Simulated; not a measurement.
Input and steps of a relaxation of cell and atoms on YGa3N4, ordered on the wurtzite lattice (Cm) with 8 atoms a cell (a PAW code, PBE). The starting cell was estimated from covalent radii.

```yaml
crystal:
  lattice:
    - [5.9645752997, -1.6134176563, 0.0]
    - [5.9645752997, 1.6134176563, 0.0]
    - [-2.6185769175, 0.0, 4.9376566641]
  atoms:
    - { symbol: Ga, position: [0.0, 0.0, 0.3333333333] }
    - { symbol: Ga, position: [0.25, 0.25, 0.9166666667] }
    - { symbol: "N", position: [0.8125, 0.8125, 0.1458333333] }
    - { symbol: "N", position: [0.0625, 0.0625, 0.7291666667] }
    - { symbol: Ga, position: [0.5, 0.5, 0.8333333333] }
    - { symbol: "Y", position: [0.75, 0.75, 0.4166666667] }
    - { symbol: "N", position: [0.3125, 0.3125, 0.6458333333] }
    - { symbol: "N", position: [0.5625, 0.5625, 0.2291666667] }
kpoints:
  mp_grid: { grid: [8, 8, 6] }
hamiltonian:
  xc: pbe
scf:
  occupations: { method: fermi_dirac, width: 0.02 }
relax:
  f_tol: 0.005
  cell: {}
```

The trajectory has 10 recorded frames, each with fractional positions and then forces in eV/Å along x, y and z. The last, and any step after a large change of cell, is solved on a basis re-selected at its cell; pressure is positive in compression.

Step 1: energy 0.0 meV/atom from step 1, largest force component 5.819 eV/Å, pressure +27.57 GPa; a = 6.179 Å, b = 6.179 Å, c = 5.589 Å, α = 116.89°, β = 116.89°, γ = 30.27°
```
Ga 0.0000 0.0000 0.3333    -0.118   0.000  -0.667
Ga 0.2500 0.2500 0.9167     0.877   0.000   0.028
N  0.8125 0.8125 0.1458     3.677   0.000  -3.594
N  0.0625 0.0625 0.7292    -0.076   0.000  -0.084
Ga 0.5000 0.5000 0.8333    -0.590   0.000   0.257
Y  0.7500 0.7500 0.4167     0.196   0.000   0.670
N  0.3125 0.3125 0.6458     0.764   0.000   5.819
N  0.5625 0.5625 0.2292    -4.731   0.000  -2.429
```

Step 2: energy -254.5 meV/atom from step 1, largest force component 0.866 eV/Å, pressure +2.19 GPa; a = 6.360 Å, b = 6.360 Å, c = 5.796 Å, α = 117.28°, β = 117.28°, γ = 30.53°
```
Ga 0.9951 0.9951 0.3281     0.020   0.000  -0.680
Ga 0.2502 0.2502 0.9142     0.821   0.000   0.091
N  0.8120 0.8120 0.1219     0.021   0.000  -0.272
N  0.0622 0.0622 0.7246     0.010   0.000   0.080
Ga 0.5071 0.5071 0.8403    -0.866   0.000   0.124
Y  0.7506 0.7506 0.4201     0.128   0.000   0.444
N  0.3253 0.3253 0.6819     0.096   0.000   0.213
N  0.5475 0.5475 0.2189    -0.230   0.000   0.000
```

Step 3: energy -261.6 meV/atom from step 1, largest force component 0.222 eV/Å, pressure +0.33 GPa; a = 6.377 Å, b = 6.377 Å, c = 5.826 Å, α = 116.98°, β = 116.98°, γ = 30.53°
```
Ga 0.9931 0.9931 0.3229     0.055   0.000  -0.222
Ga 0.2524 0.2524 0.9139     0.210   0.000   0.049
N  0.8108 0.8108 0.1194     0.042   0.000  -0.060
N  0.0625 0.0625 0.7242    -0.085   0.000   0.076
Ga 0.5054 0.5054 0.8425    -0.183   0.000   0.052
Y  0.7519 0.7519 0.4237     0.011   0.000   0.070
N  0.3261 0.3261 0.6829     0.047   0.000   0.107
N  0.5479 0.5479 0.2206    -0.097   0.000  -0.072
```

Question: How does the relaxation go on, and where does it end?

Answer:
Step 4: energy -262.2 meV/atom from step 1, largest force component 0.044 eV/Å, pressure +0.02 GPa; a = 6.372 Å, b = 6.372 Å, c = 5.833 Å, α = 116.93°, β = 116.93°, γ = 30.61°
```
Ga 0.9928 0.9928 0.3206     0.002   0.000  -0.044
Ga 0.2533 0.2533 0.9147     0.019   0.000   0.008
N  0.8106 0.8106 0.1189     0.018   0.000   0.003
N  0.0622 0.0622 0.7245    -0.041   0.000   0.042
Ga 0.5049 0.5049 0.8431     0.026   0.000  -0.007
Y  0.7523 0.7523 0.4248     0.027   0.000   0.011
N  0.3264 0.3264 0.6836    -0.025   0.000   0.006
N  0.5475 0.5475 0.2198    -0.025   0.000  -0.019
```

Step 5: energy -262.2 meV/atom from step 1, largest force component 0.025 eV/Å, pressure -0.01 GPa; a = 6.370 Å, b = 6.370 Å, c = 5.834 Å, α = 116.88°, β = 116.88°, γ = 30.61°
```
Ga 0.9928 0.9928 0.3201     0.010   0.000  -0.013
Ga 0.2533 0.2533 0.9150     0.005   0.000  -0.003
N  0.8109 0.8109 0.1190    -0.003   0.000   0.006
N  0.0621 0.0621 0.7255     0.016   0.000  -0.021
Ga 0.5049 0.5049 0.8429     0.007   0.000   0.006
Y  0.7524 0.7524 0.4248     0.001   0.000   0.008
N  0.3262 0.3262 0.6836    -0.019   0.000  -0.009
N  0.5474 0.5474 0.2191    -0.018   0.000   0.025
```

Step 6: energy -262.2 meV/atom from step 1, largest force component 0.004 eV/Å, pressure +0.01 GPa; a = 6.371 Å, b = 6.371 Å, c = 5.835 Å, α = 116.91°, β = 116.91°, γ = 30.61°
```
Ga 0.9928 0.9928 0.3199     0.001   0.000  -0.004
Ga 0.2533 0.2533 0.9150    -0.001   0.000   0.002
N  0.8108 0.8108 0.1191     0.001   0.000   0.000
N  0.0621 0.0621 0.7251     0.000   0.000  -0.002
Ga 0.5049 0.5049 0.8429     0.004   0.000   0.002
Y  0.7524 0.7524 0.4250     0.000   0.000  -0.002
N  0.3262 0.3262 0.6837    -0.004   0.000   0.000
N  0.5474 0.5474 0.2193    -0.001   0.000   0.004
```

Step 7: energy -268.7 meV/atom from step 1, largest force component 0.006 eV/Å, pressure +0.63 GPa; a = 6.371 Å, b = 6.371 Å, c = 5.835 Å, α = 116.91°, β = 116.91°, γ = 30.61°
```
Ga 0.9928 0.9928 0.3199     0.000   0.000  -0.002
Ga 0.2533 0.2533 0.9150    -0.004   0.000   0.001
N  0.8108 0.8108 0.1191    -0.001   0.000   0.002
N  0.0621 0.0621 0.7251     0.001   0.000  -0.003
Ga 0.5049 0.5049 0.8429     0.005   0.000   0.001
Y  0.7524 0.7524 0.4250     0.001   0.000  -0.002
N  0.3262 0.3262 0.6837    -0.003   0.000  -0.003
N  0.5474 0.5474 0.2193     0.001   0.000   0.006
```

Step 8: energy -268.6 meV/atom from step 1, largest force component 0.017 eV/Å, pressure -0.08 GPa; a = 6.379 Å, b = 6.379 Å, c = 5.848 Å, α = 116.91°, β = 116.91°, γ = 30.62°
```
Ga 0.9928 0.9928 0.3196    -0.003   0.000   0.003
Ga 0.2534 0.2534 0.9151    -0.005   0.000  -0.003
N  0.8108 0.8108 0.1191    -0.006   0.000   0.013
N  0.0620 0.0620 0.7250    -0.005   0.000   0.003
Ga 0.5049 0.5049 0.8430     0.010   0.000  -0.005
Y  0.7526 0.7526 0.4252     0.005   0.000   0.002
N  0.3261 0.3261 0.6838    -0.001   0.000  -0.017
N  0.5475 0.5475 0.2193     0.007   0.000   0.004
```

Step 9: energy -268.7 meV/atom from step 1, largest force component 0.003 eV/Å, pressure 0.00 GPa; a = 6.377 Å, b = 6.377 Å, c = 5.847 Å, α = 116.93°, β = 116.93°, γ = 30.63°
```
Ga 0.9928 0.9928 0.3196     0.000   0.000  -0.001
Ga 0.2533 0.2533 0.9150     0.001   0.000   0.000
N  0.8108 0.8108 0.1192     0.001   0.000  -0.001
N  0.0620 0.0620 0.7250     0.000   0.000  -0.001
Ga 0.5049 0.5049 0.8429    -0.002   0.000   0.002
Y  0.7526 0.7526 0.4252     0.000   0.000  -0.003
N  0.3260 0.3260 0.6837     0.001   0.000   0.003
N  0.5475 0.5475 0.2194    -0.001   0.000   0.000
```

Step 10: energy -268.8 meV/atom from step 1, largest force component 0.003 eV/Å, pressure 0.00 GPa; a = 6.377 Å, b = 6.377 Å, c = 5.847 Å, α = 116.93°, β = 116.93°, γ = 30.63°
```
Ga 0.9928 0.9928 0.3196     0.000   0.000  -0.001
Ga 0.2533 0.2533 0.9150     0.001   0.000   0.000
N  0.8108 0.8108 0.1192     0.001   0.000  -0.001
N  0.0620 0.0620 0.7250     0.000   0.000  -0.001
Ga 0.5049 0.5049 0.8429    -0.002   0.000   0.002
Y  0.7526 0.7526 0.4252     0.001   0.000  -0.003
N  0.3260 0.3260 0.6837     0.001   0.000   0.003
N  0.5475 0.5475 0.2194    -0.001   0.000   0.000
```

The walk took 8 steps and changed the volume by +12.6 %. The last SCF, on a fresh basis, lies 269 meV an atom below the first. At the end: it is monoclinic, Cm (No. 8); conventional cell a = 12.301 Å, b = 3.369 Å, c = 5.847 Å, β = 118.0°, 13.37 Å³ an atom. Ga is surrounded by 4 N at 1.98–2.11 Å; Ga is surrounded by 4 N at 1.94–2.08 Å; N is surrounded by 3 Ga at 1.98–1.99 Å and 1 Y at 2.22 Å; N is surrounded by 4 Ga at 2.06–2.11 Å; Ga is surrounded by 4 N at 1.95–2.06 Å; Y is surrounded by 4 N at 2.16–2.23 Å; N is surrounded by 2 Ga at 1.94–1.95 Å and 2 Y at 2.16 Å; N is surrounded by 3 Ga at 2.00–2.01 Å and 1 Y at 2.23 Å.

Command: `dft run input.yaml --threads 4 --pin off --max-ram 6451MiB --backend cpu --events-out ev --progress --plain --runs-dir out`. It took 110 s on 4 threads of Arm Neoverse V1, on a shared host; peak host memory 0.74 GiB.

The cell comes from a prototype generator: it can be a known phase or a hypothetical one. Spin polarisation is off.
